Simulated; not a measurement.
An input:

```yaml
crystal:
  lattice:
    - [0.0, 2.453382946, 2.453382946]
    - [2.453382946, 0.0, 2.453382946]
    - [2.453382946, 2.453382946, 0.0]
  atoms:
    - { symbol: Bi, position: [0.0, 0.0, 0.0] }
hamiltonian:
  xc: lda
  pseudopotentials:
    kind: paw
    paw:
      Bi: "pseudopotentials/Bi.paw"
basis:
  ecutwfc: 420
  fft_grid_basis: typed
kpoints:
  mp_grid: { grid: [18, 18, 18], shift: [0, 0, 0] }
magnetization:
  spin_polarized: false
scf:
  occupations: { method: fermi_dirac, width: 0.1 }
```

and its output:

```
Warning: the record states the generating functional pbe (its physics header spells it `PBE`), which answers neither for hamiltonian.xc's functional nor for the lda family's — results may be inconsistent (PPs are generated against a specific XC)
Engine: dft, x86_64-unknown-linux-gnu
Pseudopotentials: kind: paw
Pseudopotential: Bi, paw, valence charge 15, recommended cutoff 420 eV (normal) 
Functional definition: SPW92
  exchange = slater_x
  correlation = pw_c
Crystal: 1 atoms, lattice volume = 29.534 Å³
Basis set: ecut = 420 eV, 561 PW (Γ)
Bands: 12, of which v1, the nominal top of the filled ones, is band 8 counted from 1 (7 counted from 0)
Symmetry: 48 space group operations
Space group: Fm-3m (ITA 225), of the structure as read, at distance tolerance 3.1e-5 Å
k-points: 195 of 5832
Non-local potential: Bi, projectors of the file, l = 0: 2, l = 1: 2, l = 2: 2, l = 3: 2
PAW form: soft (Blöchl's): semilocal exchange-correlation on the pseudo side does not see the compensation charge
PAW frozen core: Bi, regenerated for the run's functional, and the local potential with it (the file was generated under x = pbe(κ = 0.804, μ = 0.2195149727645171), c = pbe(β = 0.06672455060314922))
PAW one-centre angular grid: Bi, 590 points (default); XC on 64 Gauss nodes
Initial density: superposition of atomic densities (neutral atoms: chi_scale 0, normalization atom), corrected by the library's trained network
Initial wavefunctions: pseudopotential atomic-orbital guess
Functional: x = slater, c = lda
SCF iter   1: F=—  HF=-12085.716367 eV  |F-HF|=—  |Δ(HF+E_count)|=         —  Δρ=2.90e-3  dr2=1.23e-3  ethr=1.77e-3  ⟨swp⟩=5.1  Hψ=13469  notcnv=0
SCF iter   2: F=—  HF=-12085.715719 eV  |F-HF|=—  |Δ(HF+E_count)|=   6.48e-4  Δρ=1.76e-3  dr2=4.80e-4  ethr=8.20e-6  ⟨swp⟩=2.4  Hψ=5203  notcnv=0
SCF iter   3: F=—  HF=-12085.715609 eV  |F-HF|=—  |Δ(HF+E_count)|=   1.10e-4  Δρ=3.60e-4  dr2=2.72e-5  ethr=3.20e-6  ⟨swp⟩=2.0  Hψ=3458  notcnv=0
SCF iter   4: F=—  HF=-12085.715599 eV  |F-HF|=—  |Δ(HF+E_count)|=   1.01e-5  Δρ=2.74e-4  dr2=2.01e-5  ethr=1.81e-7  ⟨swp⟩=2.0  Hψ=3754  notcnv=0
SCF iter   5: F=—  HF=-12085.715589 eV  |F-HF|=—  |Δ(HF+E_count)|=   9.60e-6  Δρ=1.25e-4  dr2=3.94e-6  ethr=1.34e-7  ⟨swp⟩=2.0  Hψ=3742  notcnv=0
SCF iter   6: F=—  HF=-12085.715587 eV  |F-HF|=—  |Δ(HF+E_count)|=   2.28e-6  Δρ=3.00e-5  dr2=2.18e-7  ethr=2.62e-8  ⟨swp⟩=2.2  Hψ=3708  notcnv=0
SCF iter   7: F=-12085.715587 eV  HF=-12085.715587 eV  |F-HF|=4.25e-9  |Δ(HF+E_count)|=   1.29e-7  Δρ=4.24e-6  dr2=3.58e-9  ethr=6.67e-10  ⟨swp⟩=3.0  Hψ=4981  notcnv=0
SCF 1 converged in 7 iterations: F = -12085.715587 eV  dr2 = 3.58e-9
SCF converged after 7 iterations
Free energy (F): -12085.715587 eV
Harris-Foulkes:  -12085.715587 eV  (|F-HF|=4.25e-9)
Internal energy: -12085.691638 eV  (E = F + TS)
E sigma→0 (E₀):  -12085.703613 eV
Entropy (-TS):   -0.023949 eV (-23.949 meV/atom)
Fermi energy:    12.376395 eV
--- Per-component energies (eV) ---
  E_band       = -74.009602
  E_kinetic    = 303.800195
  E_local      = -1364.273974  (includes V_loc(G=0)·N_el)
  E_nonlocal   = 563.796640
  E_hartree    = 428.514987
  E_xc         = -151.210284
  E_vxc        = -145.531210  (∫ρ·V_xc dr)
  E_paw        = -10352.629658  (= ΣΔE_a)
  E_vpaw       = -288.832950  (= ΣTr[D̂ρ^β])
  E_aug_tail   = -0.000523  (compensation charges beyond the density's cutoff)
  E_ewald      = -1513.684138
  E_core_change = -0.004885  (= ΣΔE_core)
  E_smearing   = -0.023949  (= −TS)
  E_closure    = 0.000000  (closes the sum)
  Σ components = -12085.715587   (vs F -12085.715587, Δ=0.00e0)
```

The run behind this took 0.87 s of wall time on 2 threads of AMD EPYC 9R45 (Zen 5). The host was shared, and the program was a development build.
